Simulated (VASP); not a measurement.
# Ce (Im-3m) in VASP: notebook, part 2 of 2

VASP 6.6.1. The steps go on from the part before.

### Step 3. Single point, PBE, collinear spin, typed start

Input file INCAR:

```
SYSTEM = Ce
  PREC = Accurate
  ENCUT = 520
  EDIFF = 1E-6
  ISMEAR = -1
  SIGMA = 0.05
  LREAL = .False.
  LASPH = .True.
  NELM = 150
  ALGO = Fast
  ISIF = 2
  LWAVE = .False.
  LCHARG = .True.
  ISPIN = 2
  MAGMOM = 1
  LORBIT = 11
  LMAXMIX = 6
  GGA = PE
  LELF = .True.
  LVHAR = .True.
  NBANDS = 16
```

Input file KPOINTS:

```
Automatic mesh
0
Gamma
  14 14 14
  0 0 0
```

Input file POSCAR:

```
Ce
1.0
   -1.8980385343      1.8980385343      1.8980385343
    1.8980385343     -1.8980385343      1.8980385343
    1.8980385343      1.8980385343     -1.8980385343
Ce
1
Direct
    0.0000000000      0.0000000000      0.0000000000
```

Potentials or basis: VASP PAW PBE potentials, release 64 (Ce).

Started as:

```console
$ cat potpaw_PBE.64/Ce/POTCAR > POTCAR
$ mpirun -np 1 vasp_std > vasp.out
```

OUTCAR:

```text
SYSTEM = Ce
   PREC = Accurate
   ENCUT = 520
   EDIFF = 1E-6
   ISMEAR = -1
   LREAL = .False.
   LASPH = .True.
   NELM = 150
   ISIF = 2
   ISPIN = 2
   LORBIT = 11
   GGA = PE

 ion  position               nearest neighbor table
   1  0.000  0.000  0.000-

  LATTYP: Found a body centered cubic cell.
 ALAT       =     3.7960770686

  Lattice vectors:

 A1 = (  -1.8980385343,   1.8980385343,   1.8980385343)
 A2 = (   1.8980385343,  -1.8980385343,   1.8980385343)
 A3 = (   1.8980385343,   1.8980385343,  -1.8980385343)

Analysis of symmetry for initial positions (statically):
=====================================================================
 Subroutine PRICEL returns:
 Original cell was already a primitive cell.

 Routine SETGRP: Setting up the symmetry group for a
 body centered cubic supercell.

 Subroutine GETGRP returns: Found 48 space group operations
 (whereof 48 operations were pure point group operations)
 out of a pool of 48 trial point group operations.

The static configuration has the point symmetry O_h .

Analysis of symmetry for dynamics (positions and initial velocities):
=====================================================================
 Subroutine PRICEL returns:
 Original cell was already a primitive cell.

 Routine SETGRP: Setting up the symmetry group for a
 body centered cubic supercell.

 Subroutine GETGRP returns: Found 48 space group operations
 (whereof 48 operations were pure point group operations)
 out of a pool of 48 trial point group operations.

The dynamic configuration has the point symmetry O_h .

Analysis of structural, dynamic, and magnetic symmetry:
=====================================================================
 Subroutine PRICEL returns:
 Original cell was already a primitive cell.

 Routine SETGRP: Setting up the symmetry group for a
 body centered cubic supercell.

 Subroutine GETGRP returns: Found 48 space group operations
 (whereof 48 operations were pure point group operations)
 out of a pool of 48 trial point group operations.

The overall configuration has the point symmetry O_h .

 Subroutine INISYM returns: Found 48 space group operations
 (whereof 48 operations are pure point group operations),
 and found     1 'primitive' translations

----------------------------------------------------------------------------------------

                                     Primitive cell

  volume of cell :      27.3511

  direct lattice vectors                    reciprocal lattice vectors
    -1.898038534  1.898038534  1.898038534     0.000000000  0.263429847  0.263429847
     1.898038534 -1.898038534  1.898038534     0.263429847  0.000000000  0.263429847
     1.898038534  1.898038534 -1.898038534     0.263429847  0.263429847  0.000000000

  length of vectors
     3.287499176  3.287499176  3.287499176     0.372546062  0.372546062  0.372546062

  position of ions in fractional coordinates (direct lattice)
     0.000000000  0.000000000  0.000000000

  ion indices of the primitive-cell ions
   primitive index   ion index
                 1           1

----------------------------------------------------------------------------------------

 KPOINTS: Automatic mesh

Automatic generation of k-mesh.
 Grid dimensions read from file:
[... 55 lines left out ...]
 SYSTEM =  Ce
   PREC   = accura    normal or accurate (medium, high low for compatibility)
   ISTART =      0    job   : 0-new  1-cont  2-samecut
   ICHARG =      2    charge: 1-file 2-atom 10-const
   ISPIN  =      2    spin polarized calculation?
   LNONCOLLINEAR =      F non collinear calculations
   LSORBIT =      F    spin-orbit coupling
   LASPH  =      T    aspherical Exc in radial PAW
   ENCUT  =  520.0 eV  38.22 Ry    6.18 a.u.   6.11  6.11  6.11*2*pi/ulx,y,z
   NELM   =    150;   NELMIN=  2; NELMDL= -5     # of ELM steps
   EDIFF  = 0.1E-05   stopping-criterion for ELM
   LREAL  =      F    real-space projection
   EDIFFG = 0.1E-04   stopping-criterion for IOM
   NSW    =      0    number of steps for IOM
   IBRION =     -1    ionic relax: 0-MD 1-quasi-New 2-CG
   NFREE  =      0    steps in history (QN), initial steepest desc. (CG)
   ISIF   =      2    stress and relaxation
   ISYM   =      2    0-nonsym 1-usesym 2-fastsym
   POTIM  = 0.5000    time-step for ionic-motion
   TEBEG  =    0.0;   TEEND  =   0.0 temperature during run
   PSTRESS=    0.0 pullay stress
   NELECT =      12.0000    total number of electrons
   NUPDOWN=      -1.0000    fix difference up-down
   EMIN   =  10.00;   EMAX   =-10.00  energy-range for DOS
   EFERMI =   0.00;   METHOD = LEGACY
   ISMEAR =    -1;   SIGMA  =   0.05  broadening in eV -4-tet -1-fermi 0-gaus
   EFERMI_NEDOS =   21; number of points for ismear=-14 and -15
   IALGO  =     68    algorithm
   IMIX   =      4    mixing-type and parameters
     AMIX     =   0.40;   BMIX     =  1.00
     AMIX_MAG =   1.60;   BMIX_MAG =  1.00
  volume/ion in A,a.u.               =      27.35       184.57
  Fermi-wavevector in a.u.,A,eV,Ry     =   1.243971  2.350764 21.054521  1.547464
  Thomas-Fermi vector in A             =   2.378258
   LORBIT       =     11    0 simple, 1 ext, 2 COOP (PROOUT), +10 PAW based schemes
   GGA     = PE    functional components
   LHFCALC =     F    Hartree Fock is set to
   AEXX    =    0.0000 exact exchange contribution
   IVDW    =     0    specifies the selected vdW correction
   LEPSILON=     F    determine dielectric tensor
   LRPA    =     F    only Hartree local field effects (RPA)
 spin polarized calculation
 RMM-DIIS sequential band-by-band and
  energy-cutoff  :      520.00
  volume of cell :       27.35
 maximum number of plane-waves:       747
   NGX = 13   NGY = 13   NGZ = 13

 number of electron      12.0000000 magnetization       0.0006683

 number of electron      12.0000000 magnetization      -0.0004452

 Free energy of the ion-electron system (eV)
  ---------------------------------------------------
  ext. energy  EPLUGINS =         0.00000000
  ---------------------------------------------------
  free energy    TOTEN  =        -5.71461755 eV

  energy without entropy =       -5.68039329  energy(sigma->0) =       -5.69750542

 E-fermi :   8.9104     XC(G=0): -11.1312

 val. band max:        8.9100178229   @ k =   0.2143   0.0000   0.0000
 cond. band min:       8.9134221828   @ k =  -0.4286  -0.4286   0.2143
 fundamental gap:      0.0034043599
 Fermi energy:         8.9103655594

 spin component 1

 k-point     1 :       0.0000    0.0000    0.0000
  band No.  band energies     occupation
      1     -25.7404      1.00000
      2      -7.0298      1.00000
      3      -7.0298      1.00000
      4      -7.0298      1.00000
      5       6.0784      1.00000
      6       9.0203      0.09990
[... 435 lines left out ...]
      5       7.9609      1.00000
      6       9.0054      0.12996
[... 8 lines left out ...]
     15      14.4991      0.00000
     16      15.1162      0.00000

 [... further k-points ...]

 spin component 2

 k-point     1 :       0.0000    0.0000    0.0000
  band No.  band energies     occupation
      1     -25.7406      1.00000
      2      -7.0299      1.00000
      3      -7.0299      1.00000
      4      -7.0299      1.00000
      5       6.0782      1.00000
      6       9.0199      0.10051
[... 435 lines left out ...]
      5       7.9608      1.00000
      6       9.0052      0.13047
[... 8 lines left out ...]
     15      14.4990      0.00000
     16      15.1161      0.00000

 [... further k-points ...]

------------------------ aborting loop because EDIFF is reached ----------------------------------------

  FORCE on cell =-STRESS in cart. coord.  units (eV):
  Direction    XX          YY          ZZ          XY          YZ          ZX
  --------------------------------------------------------------------------------------
  -------------------------------------------------------------------------------------
  Total       -0.0286595     -0.0286595     -0.0286595      0.0000000      0.0000000      0.0000000
  in kB       -1.6788193     -1.6788193     -1.6788193      0.0000000      0.0000000      0.0000000
  external PRESSURE =      -1.6788193 kB  Pullay stress =       0.0000000 kB

 VOLUME and BASIS-vectors are now :
 -----------------------------------------------------------------------------
  energy-cutoff  :      520.00
  volume of cell :       27.35
      direct lattice vectors                 reciprocal lattice vectors
    -1.898038534  1.898038534  1.898038534     0.000000000  0.263429847  0.263429847
     1.898038534 -1.898038534  1.898038534     0.263429847  0.000000000  0.263429847
     1.898038534  1.898038534 -1.898038534     0.263429847  0.263429847  0.000000000

 POSITION                                       TOTAL-FORCE (eV/Angst)
 -----------------------------------------------------------------------------------
      0.00000      0.00000      0.00000         0.000000     -0.000000      0.000000
 -----------------------------------------------------------------------------------
    total drift:                                0.000000      0.000000      0.000000

  FREE ENERGIE OF THE ION-ELECTRON SYSTEM (eV)
  ---------------------------------------------------
  free  energy   TOTEN  =        -5.7146175484 eV

  energy  without entropy=       -5.6803932882  energy(sigma->0) =       -5.69750542

 total charge

# of ion       s       p       d       f       tot
--------------------------------------------------
    1        2.084   5.568   1.258   0.976   9.886

 magnetization (x)

# of ion       s       p       d       f       tot
--------------------------------------------------
    1       -0.000   0.000  -0.000  -0.000  -0.000
```

OSZICAR:

```text
N       E                     dE             d eps       ncg     rms          rms(c)
DAV:   1     0.869894308477E+02    0.86989E+02   -0.48030E+03  6864   0.916E+02
DAV:   2     0.309341646281E+00   -0.86680E+02   -0.72645E+02  8368   0.154E+02
DAV:   3    -0.614418431682E+01   -0.64535E+01   -0.62888E+01  7576   0.560E+01
[... 19 lines left out ...]
RMM:  23    -0.571461095480E+01   -0.32597E-05   -0.32923E-05  7322   0.179E-02    0.171E-02
RMM:  24    -0.571461396060E+01   -0.30058E-05   -0.30048E-05  6562   0.149E-02    0.197E-02
RMM:  25    -0.571461541466E+01   -0.14541E-05   -0.15030E-05  6518   0.131E-02    0.153E-02
RMM:  26    -0.571461684820E+01   -0.14335E-05   -0.14153E-05  5820   0.109E-02    0.162E-02
RMM:  27    -0.571461754843E+01   -0.70024E-06   -0.70891E-06  5557   0.942E-03
   1 F= -.57146175E+01 E0= -.56975054E+01  d E =-.342243E-01  mag=    -0.0007
```

stdout:

```text
POSCAR found type information on POSCAR Ce
 POSCAR found :  1 types and       1 ions
 scaLAPACK will be used
 LDA part: xc-table for (Slater+PW92), standard interpolation
 POSCAR, INCAR and KPOINTS ok, starting setup
 FFT: planning ... GRIDC
 FFT: planning ... GRID_SOFT
 FFT: planning ... GRID
 WAVECAR not read
 entering main loop
WARNING in EDDRMM: call to ZHEGV failed, returncode =   6  3      9
WARNING in EDDRMM: call to ZHEGV failed, returncode =   6  3     12
WARNING in EDDRMM: call to ZHEGV failed, returncode =   8  4      9
WARNING in EDDRMM: call to ZHEGV failed, returncode =   6  3     12
WARNING in EDDRMM: call to ZHEGV failed, returncode =   6  3     14
WARNING in EDDRMM: call to ZHEGV failed, returncode =   6  3     14
WARNING in EDDRMM: call to ZHEGV failed, returncode =   8  4     14
WARNING in EDDRMM: call to ZHEGV failed, returncode =   8  4     11
WARNING in EDDRMM: call to ZHEGV failed, returncode =   8  4      9
WARNING in EDDRMM: call to ZHEGV failed, returncode =   8  4     12
WARNING in EDDRMM: call to ZHEGV failed, returncode =   8  4     12
WARNING in EDDRMM: call to ZHEGV failed, returncode =   6  3     13
WARNING in EDDRMM: call to ZHEGV failed, returncode =   8  4     16
```

Wall time 57 s (1 thread of Intel Xeon 6975P-C (Granite Rapids), shared host); peak memory 0.21 GiB.

Results:

| Property | Result |
| --- | --- |
| Free energy | -5.7146 eV |
| Pressure | -0.2 GPa |
| Band gap on the k mesh | none (metal or under the smearing width) |
| Net moment | 0.00 μB per cell |
| Valence electrons inside the program's atomic spheres | Ce 9.89 |

Caveat: the magnetic or orbital state may not be the lowest; spin-orbit coupling is left out, which moves the levels of the heavy elements. The state reached can hang on the start; a lower one may exist.
